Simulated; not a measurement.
## What DFT gives for LuCuB

```xyz
6
Lattice="1.9613 3.3963 0.0001 -1.9567 3.3936 0.0005 -0.0008 0.0006 6.6792" Properties=species:S:1:pos:R:3 pbc="T T T"
B    -0.0989    2.4189    4.9564
B     0.0687    4.5476    1.6315
Cu    0.0894    2.3514    1.7329
Cu    0.0431    4.4813    5.0679
Lu    1.9502    3.4067    6.4746
Lu    1.8929    3.3958    3.3581
```

Single point with r2SCAN, no spin polarisation. Cutoff 500 eV, PAW datasets, 5×5×3 (shifted by 0, 0, 0.5 steps) k mesh, fermi-dirac filling (width 0.1 eV).

Q: Which atom feels the largest force, and which way?

A: The largest is on Lu5: 2.11 eV/Å, components (0.11, 0.08, 2.10). It makes 124° with the line to a nearest neighbour, B1 at 2.60 Å.

Q: Metal or insulator?

A: It is a metal, with about 4.5 states/eV a cell as the mean within 0.25 eV of the Fermi level, mostly B p (47 %), Lu d (33 %) and Cu d (12 %).

Q: Is it stable against the elements?

A: -0.11 eV an atom against the elements' usual phases (free molecules for gases, crystals otherwise, with no correction for O₂ or N₂), so it is bound against them; other compounds may still compete. Relaxing would lower it.

Q: What does the stress say?

A: The pressure is -3.7 GPa (compression positive), so with the atoms held at these fractions the cell would first shrink; the forces are large, so a full relaxation may end otherwise. The principal stresses -8.1, -6.6, 3.7 GPa differ, so its shape would change too.

Origin: a cell with some sites substituted, so it need not be a known compound. Caveats: many states at the Fermi level without spin polarisation, so a magnetic state may lie lower; the k mesh is coarse if the cell is a metal; atoms or cell far from equilibrium.

The run behind this (6 atoms in its input) took 89 s of wall time on 2 threads (processor not recorded). The program was a development build.
